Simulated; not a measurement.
All numbers below come from DFT PBE, scalar-relativistic, plane waves, PAW. The screen uses 420 eV, coarse Γ-centred meshes (up to 0.6 Å⁻¹ on the start cell), Gaussian smearing of 0.15 eV, tolerances of 0.08 eV/Å and 0.8 GPa and 16 steps at most, with the symmetry of each start kept. Magnetic atoms start with parallel moments. Energies are free energies per atom, good to about 0.1 eV/atom between metallic cells, end volumes are rough, and groups of ends are read at 0.1 Å.

Two unrelaxed guesses for GdN:

A.

```yaml
crystal:
  lattice:
    - [1.65552, 0.95582, 4.22282]
    - [-1.65552, 0.95582, 4.22282]
    - [0.00000, -1.91163, 4.22282]
  atoms:
    - { symbol: Gd, position: [0.00000, 0.00000, 0.00000] }
    - { symbol: N, position: [0.50000, 0.50000, 0.50000] }
```

B.

```yaml
crystal:
  lattice:
    - [3.18798, 0.00000, 0.00000]
    - [0.00000, 3.18798, 0.00000]
    - [0.00000, 0.00000, 3.18798]
  atoms:
    - { symbol: Gd, position: [0.00000, 0.00000, 0.00000] }
    - { symbol: N, position: [0.50000, 0.50000, 0.50000] }
```

**Question.** Which is lower as given, and which after relaxing?

**Answer.** As given, B is lower by 0.95 eV/atom. Relaxed, A is lower by 0.81 eV/atom, so the order turns round. A goes from R-3m at 20.0 Å³/atom to Fm-3m at 15.5 Å³/atom and gains 1.89 eV/atom. B goes from Pm-3m at 16.2 Å³/atom to Pm-3m at 13.9 Å³/atom and gains 0.13 eV/atom. The closest pair in A goes from Gd–N at 2.85 Å to Gd–N at 2.49 Å. The closest pair in B goes from Gd–N at 2.76 Å to Gd–N at 2.63 Å. At the end: counting N atoms around Gd (those within 1.25 times the shortest such distance or 1.15 times the sum of covalent radii), A has Gd 6 and B has Gd 8.

The 4f shell of Gd is treated without a Hubbard U, which places its levels poorly. Other magnetic orders may lie lower.

Cost: of two of the runs behind this (PBE cell relaxation; inputs of 2 atoms), the shorter took 5.3 s of wall time and the longer 30 s, on one thread of Intel Xeon Platinum 8259CL (Skylake/Cascade Lake). Launch command: `dft run input.yaml --threads 1 --pin off --max-ram 2560MiB --backend cpu --events-out ev --progress --plain --runs-dir out`. The hosts were shared, so the times are rough. The program was a development build.
